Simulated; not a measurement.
# Li started on a Ga site and Ga started in the widest void in perovskite LaGaO3, 41 atoms, charge +1, part 2 of 3

unnamed code, PAW. The steps go on from the part before.

### 3 HSE06 on the final geometry

in.yaml

```yaml
crystal:
  lattice:
    - [7.729308, 0.000000, 0.000000]
    - [0.000000, 7.729308, 0.000000]
    - [0.000000, 0.000000, 7.729308]
  atoms:
    - { symbol: La, position: [0.968717, 0.984727, 0.973915] }
    - { symbol: La, position: [0.017462, 0.977484, 0.493168] }
    - { symbol: La, position: [0.969227, 0.563523, 0.976912] }
    - { symbol: La, position: [0.009357, 0.482395, 0.504007] }
    - { symbol: La, position: [0.482064, 0.009713, 0.001368] }
    - { symbol: La, position: [0.502414, 0.982466, 0.498847] }
    - { symbol: La, position: [0.471940, 0.512614, 0.994236] }
    - { symbol: La, position: [0.511732, 0.498092, 0.491697] }
    - { symbol: Li, position: [0.334348, 0.225326, 0.303891] }
    - { symbol: Ga, position: [0.246735, 0.247942, 0.742012] }
    - { symbol: Ga, position: [0.242267, 0.755830, 0.243035] }
    - { symbol: Ga, position: [0.247717, 0.746162, 0.739575] }
    - { symbol: Ga, position: [0.743885, 0.252625, 0.249852] }
    - { symbol: Ga, position: [0.746113, 0.248886, 0.734316] }
    - { symbol: Ga, position: [0.740906, 0.752512, 0.247622] }
    - { symbol: Ga, position: [0.733237, 0.752863, 0.736099] }
    - { symbol: Ga, position: [0.099159, 0.283818, 0.145570] }
    - { symbol: O, position: [0.219613, 0.177742, 0.980842] }
    - { symbol: O, position: [0.289775, 0.300544, 0.511151] }
    - { symbol: O, position: [0.255719, 0.782074, 0.991063] }
    - { symbol: O, position: [0.221607, 0.703067, 0.489619] }
    - { symbol: O, position: [0.870728, 0.278353, 0.024157] }
    - { symbol: O, position: [0.682454, 0.228930, 0.494529] }
    - { symbol: O, position: [0.715298, 0.731859, 0.989376] }
    - { symbol: O, position: [0.757011, 0.788976, 0.494209] }
    - { symbol: O, position: [0.982326, 0.221514, 0.332157] }
    - { symbol: O, position: [0.991605, 0.216507, 0.698406] }
    - { symbol: O, position: [0.992435, 0.786849, 0.217360] }
    - { symbol: O, position: [0.990238, 0.774808, 0.747913] }
    - { symbol: O, position: [0.515555, 0.284911, 0.182418] }
    - { symbol: O, position: [0.505648, 0.271610, 0.804793] }
    - { symbol: O, position: [0.489687, 0.712423, 0.260889] }
    - { symbol: O, position: [0.491371, 0.719447, 0.716160] }
    - { symbol: O, position: [0.277399, 0.997984, 0.287835] }
    - { symbol: O, position: [0.269521, 0.993810, 0.699945] }
    - { symbol: O, position: [0.201020, 0.489532, 0.195255] }
    - { symbol: O, position: [0.213704, 0.497442, 0.793534] }
    - { symbol: O, position: [0.715729, 0.001309, 0.208084] }
    - { symbol: O, position: [0.717952, 0.003915, 0.782993] }
    - { symbol: O, position: [0.784797, 0.507010, 0.279141] }
    - { symbol: O, position: [0.770311, 0.499599, 0.721779] }
  symmetry: { detect: false }
kpoints:
  mp_grid: { grid: [1, 1, 1], shift: [0.25, 0.25, 0.25] }
hamiltonian:
  xc: hse06
total_charge: 1
scf:
  occupations: { method: fermi_dirac, width: 0.01 }
output:
  forces: true
  eigenvalues: true
  populations: true
  charged_corrections: { epsilon: 27 }
  eigenstates: { kpoints: [[0.25, 0.25, 0.25]], e_range: [-6.0, 6.0], localisation: true }
```

Command:

```bash
$ dft run in.yaml --threads 8 --pin off --max-ram 13300MiB --runs-dir r --events-out ev --progress --plain
```

The program printed:

```text
La: projections on atomic orbitals take those of the free atom [Kr 4d10] 4f0 5s2 5p6 5d1 6s2, of charge +0.00 (hamiltonian.pseudopotentials.projection_atoms); the dataset's partial waves leave at most 1.9e-5 of an orbital's norm unspanned inside its sphere
Pseudopotentials: kind: paw
Functional definition: HSE06
  parameter a = 0.25
  parameter omega = 0.11/bohr
  exchange = pbe_x - a*pbe_x_sr(omega) + a*exact_x_sr(omega)
  correlation = pbe_c
Crystal: 41 atoms, lattice volume = 461.766 Å³
Basis set: ecut = 420 eV, 9045 PW (Γ), exchange–correlation on 108×108×108 points (8 copies of the dense FFT grid, shifted against one another)
Bands: 210, of which v1, the nominal top of the filled ones, is band 169 counted from 1 (168 counted from 0)
Symmetry: 1 space group operations
k-points: 1
Non-local potential: La, projectors of the file, l = 0: 3, l = 1: 2, l = 2: 2, l = 3: 3
Non-local potential: Li, projectors of the file, l = 0: 3, l = 1: 2, l = 2: 1
Non-local potential: Ga, projectors of the file, l = 0: 2, l = 1: 2, l = 2: 3, l = 3: 1
Non-local potential: O, projectors of the file, l = 0: 2, l = 1: 2, l = 2: 1
PAW form: soft (Blöchl's): semilocal exchange-correlation on the pseudo side does not see the compensation charge
PAW frozen core: La, regenerated for the run's functional, and the local potential with it (the file was generated under x = pbe(κ = 0.804, μ = 0.2195149727645171), c = pbe(β = 0.06672455060314922))
PAW frozen core: Ga, regenerated for the run's functional, and the local potential with it (the file was generated under x = pbe(κ = 0.804, μ = 0.2195149727645171), c = pbe(β = 0.06672455060314922))
PAW frozen core: O, regenerated for the run's functional, and the local potential with it (the file was generated under x = pbe(κ = 0.804, μ = 0.2195149727645171), c = pbe(β = 0.06672455060314922))
PAW one-centre angular grid: La, 590 points (default); XC on 64 Gauss nodes
PAW one-centre angular grid: Li, 110 points (default); XC on 96 Gauss nodes
PAW one-centre angular grid: Ga, 590 points (default); XC on 64 Gauss nodes
PAW one-centre angular grid: O, 110 points (default); XC on 96 Gauss nodes
Initial density: superposition of atomic densities (neutral atoms scaled as one to the charged cell's electrons: chi_scale 0, normalization atom), corrected by the library's trained network
Initial wavefunctions: pseudopotential atomic-orbital guess
Functional: x = pbe(κ = 0.804, μ = 0.2195149727645171), c = pbe(β = 0.06672455060314922), warm-up for x = pbe(κ = 0.804, μ = 0.2195149727645171) + 0.25 (exact − pbe) at short range (hse, ω = 0.20786987370883472 Å⁻¹), c = pbe(β = 0.06672455060314922); HSE06 as pw.x's `hse` composes it (authors' and Libxc's form: `xc: wpbeh`)
SCF iter   1: F=—  HF=-94144.229824 eV  |F-HF|=—  |Δ(HF+E_count)|=         —  Δρ=1.04e-2  dr2=3.77e-1  ethr=1.77e-3  ⟨swp⟩=5.0  Hψ=945  notcnv=0
preconditioner: auto → none  [insulator: Δε(μ)=4.502 eV  Ē_g=15.095 eV  σ=0.010 eV  W_gap=1.00  n_scr=146 (ndim 8)  ℏωp=31.7 eV  f_vac=0.000  D(μ)=0.00/eV (n_scr^D=0)]
SCF iter   2: F=—  HF=-94144.152025 eV  |F-HF|=—  |Δ(HF+E_count)|=   7.78e-2  Δρ=5.01e-3  dr2=1.35e-1  ethr=1.12e-4  ⟨swp⟩=8.0  Hψ=840  notcnv=0
SCF iter   3: F=—  HF=-94144.121660 eV  |F-HF|=—  |Δ(HF+E_count)|=   3.04e-2  Δρ=2.19e-3  dr2=2.16e-2  ethr=3.98e-5  ⟨swp⟩=8.0  Hψ=750  notcnv=0
SCF iter   4: F=—  HF=-94144.117853 eV  |F-HF|=—  |Δ(HF+E_count)|=   3.81e-3  Δρ=1.04e-3  dr2=2.96e-3  ethr=6.40e-6  ⟨swp⟩=10.0  Hψ=693  notcnv=0  defer=1
iter 5 solved again at ethr=7.70e-8 eV; its pass at ethr=8.75e-7 eV (dr2=2.60e-4 eV) is discarded
SCF iter   5: F=-94144.118229 eV  HF=-94144.118009 eV  |F-HF|=2.19e-4  |Δ(HF+E_count)|=   1.57e-4  Δρ=3.42e-4  dr2=2.65e-4  ethr=7.70e-8  ⟨swp⟩=2.0  Hψ=1083  notcnv=0
SCF 1 stopped early in 5 iterations: F = -94144.118229 eV  dr2 = 2.65e-4
Initial density: handed on by an earlier stage of this run
Initial wavefunctions: those handed on with the density
Functional: x = pbe(κ = 0.804, μ = 0.2195149727645171) + 0.25 (exact − pbe) at short range (hse, ω = 0.20786987370883472 Å⁻¹), c = pbe(β = 0.06672455060314922); HSE06 as pw.x's `hse` composes it (authors' and Libxc's form: `xc: wpbeh`)
Exchange kernel: α = 0.2500, screened, ω = 0.2079 Å⁻¹, Wigner–Seitz truncation, v(0) = 756.4176 eV·Å³, q-mesh 1×1×1, nearest image of the exchange supercell L = 7.73 Å, pair-density grid 40×40×40, without the augmentation charges, whose exchange is taken in its separable form (sized by the pseudopotential files, 54×54×54 at the most)
Frozen-core exchange: fock
SCF iter   1: F=—  HF=-94182.791773 eV  |F-HF|=—  |Δ(HF+E_count)|=         —  Δρ=1.42e-2  dr2=9.20e-1  ethr=7.84e-7  ⟨swp⟩=18.0  Hψ=1540  notcnv=0
preconditioner: auto → none  [insulator: Δε(μ)=6.356 eV  Ē_g=19.102 eV  σ=0.010 eV  W_gap=1.00  n_scr=146 (ndim 8)  ℏωp=31.7 eV  f_vac=0.000  D(μ)=0.00/eV (n_scr^D=0)]
SCF iter   2: F=—  HF=-94182.434066 eV  |F-HF|=—  |Δ(HF+E_count)|=   3.58e-1  Δρ=7.23e-3  dr2=1.15e-1  ethr=7.84e-7  ⟨swp⟩=7.0  Hψ=1159  notcnv=0  defer=41
SCF iter   3: F=—  HF=-94182.635565 eV  |F-HF|=—  |Δ(HF+E_count)|=   2.01e-1  Δρ=3.89e-3  dr2=4.77e-2  ethr=7.84e-7  ⟨swp⟩=8.0  Hψ=1060  notcnv=0  defer=33
SCF iter   4: F=—  HF=-94182.621977 eV  |F-HF|=—  |Δ(HF+E_count)|=   1.36e-2  Δρ=1.50e-3  dr2=5.00e-3  ethr=7.84e-7  ⟨swp⟩=5.0  Hψ=801  notcnv=0
SCF iter   5: F=—  HF=-94182.621643 eV  |F-HF|=—  |Δ(HF+E_count)|=   3.34e-4  Δρ=4.38e-4  dr2=2.34e-3  ethr=7.84e-7  ⟨swp⟩=4.0  Hψ=598  notcnv=0
SCF iter   6: F=—  HF=-94182.633048 eV  |F-HF|=—  |Δ(HF+E_count)|=   1.14e-2  Δρ=1.03e-3  dr2=4.23e-3  ethr=2.76e-7  ⟨swp⟩=6.0  Hψ=849  notcnv=0
SCF iter   7: F=—  HF=-94182.631762 eV  |F-HF|=—  |Δ(HF+E_count)|=   1.29e-3  Δρ=1.35e-4  dr2=1.17e-4  ethr=2.76e-7  ⟨swp⟩=4.0  Hψ=684  notcnv=0
SCF iter   8: F=-94182.631707 eV  HF=-94182.631738 eV  |F-HF|=3.09e-5  |Δ(HF+E_count)|=   2.34e-5  Δρ=7.05e-5  dr2=4.44e-5  ethr=3.01e-8  ⟨swp⟩=4.0  Hψ=573  notcnv=0
SCF 2 stopped early in 8 iterations: F = -94182.631707 eV  dr2 = 4.44e-5
  Residual-converged pass: ⟨swp⟩=4.0  Hψ=700  notcnv=0  max |occ|·‖R‖ = 2.8e-6 eV (tolerance 6.7e-6 eV)  dr2=4.53e-5  dr2_onsite=2.63e-6  max |Δocc| = 0.0e0
[... from here the SCF cycle lines were not kept, up to the last twenty ...]
hybrid outer 1: dexx = +2.531e-1 eV, tail = 1.08e-3 eV
SCF iter   1: F=—  HF=-94182.619328 eV  |F-HF|=—  |Δ(HF+E_count)|=         —  Δρ=1.05e-4  dr2=7.11e-5  ethr=1.60e-6  ⟨swp⟩=9.0  Hψ=675  notcnv=0
preconditioner: auto → none  [insulator: Δε(μ)=6.246 eV  Ē_g=18.393 eV  σ=0.010 eV  W_gap=1.00  n_scr=146 (ndim 8)  ℏωp=31.6 eV  f_vac=0.000  D(μ)=0.00/eV (n_scr^D=0)]
SCF iter   2: F=—  HF=-94182.619321 eV  |F-HF|=—  |Δ(HF+E_count)|=   6.69e-6  Δρ=2.18e-5  dr2=2.63e-6  ethr=1.89e-8  ⟨swp⟩=4.0  Hψ=628  notcnv=0
SCF iter   3: F=—  HF=-94182.619339 eV  |F-HF|=—  |Δ(HF+E_count)|=   1.75e-5  Δρ=1.78e-5  dr2=1.34e-6  ethr=2.50e-10  ⟨swp⟩=6.0  Hψ=951  notcnv=0  defer=36
SCF iter   4: F=—  HF=-94182.619339 eV  |F-HF|=—  |Δ(HF+E_count)|=   3.03e-7  Δρ=4.24e-6  dr2=9.56e-8  ethr=2.50e-10  ⟨swp⟩=7.0  Hψ=685  notcnv=0
SCF iter   5: F=—  HF=-94182.619339 eV  |F-HF|=—  |Δ(HF+E_count)|=   2.40e-7  Δρ=2.95e-6  dr2=3.38e-8  ethr=2.18e-11  ⟨swp⟩=8.0  Hψ=802  notcnv=0
SCF iter   6: F=-94182.619339 eV  HF=-94182.619339 eV  |F-HF|=6.98e-10  |Δ(HF+E_count)|=   8.29e-9  Δρ=5.83e-7  dr2=1.98e-9  ethr=9.67e-12  ⟨swp⟩=4.0  Hψ=467  notcnv=0
SCF 3 converged in 6 iterations: F = -94182.619339 eV  dr2 = 1.98e-9
  Residual-converged pass: ⟨swp⟩=3.0  Hψ=517  notcnv=0  max |occ|·‖R‖ = 1.2e-6 eV (tolerance 2.0e-6 eV)  dr2=2.17e-9  dr2_onsite=1.74e-10  max |Δocc| = 0.0e0
hybrid outer 2: dexx = +1.658e-5 eV, tail = 2.68e-7 eV, Δε = 4.64e-3 eV (about 1.07e-4 eV left of the loop's levels), ΔF = 8.60e-3 eV/Å (tail 1.74e-3)
SCF iter   1: F=—  HF=-94182.619336 eV  |F-HF|=—  |Δ(HF+E_count)|=         —  Δρ=2.08e-6  dr2=2.06e-8  ethr=3.96e-10  ⟨swp⟩=12.0  Hψ=802  notcnv=0
preconditioner: auto → none  [insulator: Δε(μ)=6.248 eV  Ē_g=18.390 eV  σ=0.010 eV  W_gap=1.00  n_scr=146 (ndim 8)  ℏωp=31.6 eV  f_vac=0.000  D(μ)=0.00/eV (n_scr^D=0)]
SCF iter   2: F=-94182.619336 eV  HF=-94182.619336 eV  |F-HF|=4.07e-10  |Δ(HF+E_count)|=   6.29e-9  Δρ=4.49e-7  dr2=1.72e-9  ethr=5.62e-12  ⟨swp⟩=4.0  Hψ=455  notcnv=0
SCF 4 converged in 2 iterations: F = -94182.619336 eV  dr2 = 1.72e-9
  Residual-converged pass: ⟨swp⟩=3.0  Hψ=476  notcnv=0  max |occ|·‖R‖ = 1.7e-6 eV (tolerance 2.3e-6 eV)  dr2=1.67e-9  dr2_onsite=8.12e-11  max |Δocc| = 0.0e0
hybrid outer 3: dexx = +7.213e-9 eV, tail = 3.73e-9 eV, Δε = 6.26e-5 eV (about 9.35e-6 eV left of the loop's levels), ΔF = 1.86e-4 eV/Å (tail 2.21e-4)
NSCF: frozen V_eff on 1 k-points
hybrid SCF converged: 3 outer / 16 inner (+5 warm-up), last move |dexx| = 7.21e-9 eV, tail = 3.73e-9 eV
Stability not checked: this state was not tested for a lower state beside it, because the functional holds exact exchange (a hybrid, or Hartree-Fock), whose exchange loop this test does not read (fock_operator; see scf.lower_state_search)
Free energy (F): -94182.619336 eV
Harris-Foulkes:  -94182.619336 eV  (|F-HF|=4.07e-10)
Internal energy: -94182.619336 eV  (E = F + TS)
E sigma→0 (E₀):  -94182.619336 eV
Fermi energy:    13.618800 eV
--- Per-component energies (eV) ---
  E_band       = -93.967796
  E_kinetic    = 6780.937506
  E_local      = -23655.319327  (includes V_loc(G=0)·N_el)
  E_nonlocal   = 5330.094418
  E_hartree    = 10477.734041
  E_xc         = -2787.274292
  E_vxc        = -3148.238344  (∫ρ·V_xc dr)
  E_exx        = -1049.541980  (= α·E_x^exact, valence–valence)
  E_paw        = -62822.616400  (= ΣΔE_a)
  E_vpaw       = -4257.885779  (= ΣTr[D̂ρ^β])
  E_aug_tail   = 0.057630  (compensation charges beyond the density's cutoff)
  E_ewald      = -26455.588547
  E_core_change = -1.102367  (= ΣΔE_core)
  E_smearing   = -0.000000  (= −TS)
  E_closure    = -0.000019  (closes the sum)
  E_deformation_potential = 22.748551  (in the stress; not in F)
  Σ components = -94182.619336   (vs F -94182.619336, Δ=1.46e-11)
--- Forces (eV/Å), atoms counted from 1 ---
  atom   1  La    -0.00470825     0.01563794    -0.02457875
  atom   2  La     0.00712650     0.02705117     0.00719376
  atom   3  La    -0.00893789     0.00456193    -0.00847907
  atom   4  La     0.01908815    -0.01781873     0.00597096
  atom   5  La    -0.02879391     0.05171185     0.00991079
  atom   6  La    -0.01025620     0.03952530    -0.01597996
  atom   7  La    -0.01453574    -0.00553254     0.01555505
  atom   8  La    -0.04469239    -0.03034508    -0.03046165
  atom   9  Li     0.05058028    -0.02350583     0.03775137
  atom  10  Ga    -0.00456132    -0.04179866    -0.03951646
  atom  11  Ga     0.02142187     0.03021084     0.02392524
  atom  12  Ga     0.01936272     0.03212980    -0.02069780
  atom  13  Ga     0.00562005    -0.01946261     0.05158756
  atom  14  Ga    -0.04458359    -0.03243527    -0.12449908
  atom  15  Ga     0.00208572     0.01719946     0.02827377
  atom  16  Ga    -0.02718294     0.01106230    -0.03420886
  atom  17  Ga     0.03925455    -0.02436722     0.08365655
  atom  18  O     -0.22558945     0.18663384     0.13609492
  atom  19  O      0.00319089    -0.02342393     0.09303661
  atom  20  O     -0.00506880    -0.05895019    -0.00930275
  atom  21  O      0.00448169     0.07822474     0.00472124
  atom  22  O      0.12126436    -0.00596538     0.13249872
  atom  23  O      0.05336454     0.03465299     0.05285067
  atom  24  O      0.09244778    -0.04710274    -0.01738546
  atom  25  O     -0.06076963    -0.03642040    -0.01206894
  atom  26  O      0.05512542     0.07351829    -0.34605474
  atom  27  O     -0.04695601     0.05263731     0.07854806
  atom  28  O      0.00270129    -0.03418690    -0.01354565
  atom  29  O     -0.02401309    -0.03403621     0.07736193
  atom  30  O      0.13944005    -0.04004617     0.09223059
  atom  31  O      0.04814793    -0.00859760    -0.05823513
  atom  32  O      0.01059659     0.05095306    -0.00386440
  atom  33  O      0.01118474     0.04872493     0.02108751
  atom  34  O      0.00578470    -0.10378852    -0.04011007
  atom  35  O      0.00958181    -0.04300643     0.02304086
  atom  36  O     -0.16684455    -0.15462556    -0.09556541
  atom  37  O      0.00843889    -0.00782629    -0.03793157
  atom  38  O      0.03656112     0.03221225     0.05456892
  atom  39  O      0.04093685     0.02477873    -0.06346726
  atom  40  O     -0.07087629     0.00820925    -0.05634876
  atom  41  O     -0.01944415    -0.02641676     0.02242635
  max |Σ_I F_I| component: 2.57e-5 eV/Å
--- Charged-cell corrections in eV (Makov–Payne, q = +1.000 e, ε = 27.000) ---
  F (periodic)     = -94182.619336  (uncorrected; the corrections below are reported, never added to it)
  E_corr1          = +0.097886  (monopole, q²α_M/2εL)
  F Makov-Payne    = -94182.521450  (F + E_corr1; no measured alignment; for a localised charge, not one spread in a band: unchecked)
--- Band table (eV) ---
  k-point 0: bands = ["-34.6806", "-21.2429", "-20.9942", "-20.9761", "-20.9233", "-20.8953", "-20.8534", "-20.7919", "-20.7544", "-9.9310", "-9.5036", "-9.3598", "-9.1699", "-9.0837", "-8.8961", "-8.8191", "-8.6239", "-8.5445", "-8.4384", "-8.3092", "-8.2029", "-8.1481", "-8.1039", "-8.0127", "-7.9672", "-7.8609", "-7.7946", "-7.7385", "-7.6416", "-7.5597", "-7.5033", "-7.4458", "-7.4010", "-5.3123", "-5.0821", "-5.0472", "-4.9708", "-4.8680", "-4.3799", "-4.3320", "-4.2727", "-4.2332", "-4.2186", "-4.1730", "-4.1386", "-4.1041", "-4.0765", "-4.0457", "-4.0295", "-4.0126", "-3.9960", "-3.9832", "-3.9693", "-3.9347", "-3.9155", "-3.8947", "-3.8769", "-3.8483", "-3.8282", "-3.8160", "-3.7889", "-3.7655", "-3.7517", "-3.7432", "-3.7021", "-3.6716", "-3.6588", "-3.6328", "-3.6093", "-3.5881", "-3.5662", "-3.5348", "-3.4877", "-3.4380", "-3.3810", "-3.3543", "-3.3112", "-3.2879", "-3.2092", "-3.1711", "-3.1445", "-3.0929", "-3.0871", "-3.0552", "-2.9833", "-2.9160", "-2.8672", "-2.8201", "-2.7616", "-2.7287", "-2.6615", "-2.6033", "-2.5392", "-2.4294", "-2.3959", "-2.3262", "-2.2926", "2.8101", "3.7971", "4.0414", "4.1564", "4.5148", "4.8363", "5.0850", "5.3238", "5.9544", "6.1411", "6.2224", "6.3571", "6.5589", "6.6536", "6.7979", "6.9234", "6.9844", "7.1113", "7.2016", "7.2634", "7.3179", "7.4616", "7.5403", "7.6531", "7.6953", "7.8140", "7.8669", "7.9214", "8.0344", "8.1270", "8.2123", "8.2893", "8.3231", "8.4412", "8.4962", "8.5510", "8.5991", "8.6412", "8.7328", "8.7675", "8.7912", "8.8571", "8.9176", "8.9834", "9.0505", "9.1332", "9.1612", "9.2222", "9.3047", "9.3371", "9.4219", "9.5072", "9.5523", "9.5973", "9.6299", "9.6799", "9.7339", "9.7765", "9.7937", "9.8369", "9.8670", "9.9284", "10.0138", "10.0755", "10.1426", "10.1735", "10.2406", "10.2752", "10.3543", "10.3934", "10.4384", "10.4948", "16.7427", "16.8954", "17.1805", "17.4371", "17.5487", "17.7940", "17.8842", "17.9841", "18.0591", "18.1692", "18.2393", "18.2982", "18.3160", "18.3548", "18.4562", "18.4726", "18.4981", "18.5435", "18.5757", "18.6325", "18.6686", "18.6903", "18.7085", "18.7310", "18.7531", "18.7706", "18.7798", "18.7997", "18.8094", "18.8366", "18.8664", "18.8778", "18.8954", "18.9152", "18.9412", "18.9443", "18.9565", "18.9677", "18.9847", "18.9986", "19.0181"]
--- Löwdin populations: 41 sites ---
  site symbol       q [e]
     0     La      9.8367
     1     La      9.7975
     2     La      9.9365
     3     La      9.7691
     4     La      9.7865
     5     La      9.8167
     6     La      9.7856
     7     La      9.7987
     8     Li      2.2130
     9     Ga     12.0098
    10     Ga     12.0260
    11     Ga     12.0310
    12     Ga     12.0093
    13     Ga     12.0155
    14     Ga     12.0318
    15     Ga     12.0353
    16     Ga     12.0995
    17      O      6.6150
    18      O      6.7338
    19      O      6.6648
    20      O      6.6524
    21      O      6.6149
    22      O      6.6482
    23      O      6.6316
    24      O      6.6634
    25      O      6.5924
    26      O      6.6652
    27      O      6.6494
    28      O      6.6099
    29      O      6.7343
    30      O      6.6613
    31      O      6.6643
    32      O      6.6638
    33      O      6.7385
    34      O      6.6520
    35      O      6.6662
    36      O      6.6557
    37      O      6.6736
    38      O      6.6512
    39      O      6.6843
    40      O      6.6654
  spilling = 0.003403 (of n_electrons = 338.000000)
```

Run time: 1.7 min. Hardware: 8 threads of Intel Xeon Platinum 8259CL at 2.50GHz, shared host; peak memory 2.3 GiB.

Spacing of the frontier levels at the single k point (¼, ¼, ¼): 6.25 eV (10.495 to 16.743 eV).

The states next to the gap (eigenstates.tsv), from the top filled level:

| level (eV) | spin | filling | atoms sharing it | main element | its share | largest atom |
| --- | --- | --- | --- | --- | --- | --- |
| -0.25 | both | 2.00 | 17.9 | O | 0.92 | O40 (0.15) |
| -0.22 | both | 2.00 | 20.8 | O | 0.91 | – |
| -0.14 | both | 2.00 | 18.8 | O | 0.92 | O19 (0.12) |
| -0.10 | both | 2.00 | 19.0 | O | 0.91 | O19 (0.10) |
| -0.06 | both | 2.00 | 21.0 | O | 0.91 | – |
| 0.00 | both | 2.00 | 21.8 | O | 0.92 | – |
| 6.25 | both | 0.00 | 13.4 | O | 0.43 | La3 (0.18) |
| 6.40 | both | 0.00 | 23.9 | O | 0.42 | La1 (0.11) |

On these atoms HSE06 leaves forces up to 0.36 eV/Å (on O26), as they were relaxed at another level of theory (and may have been on other k points).

[end of part 2 of 3]
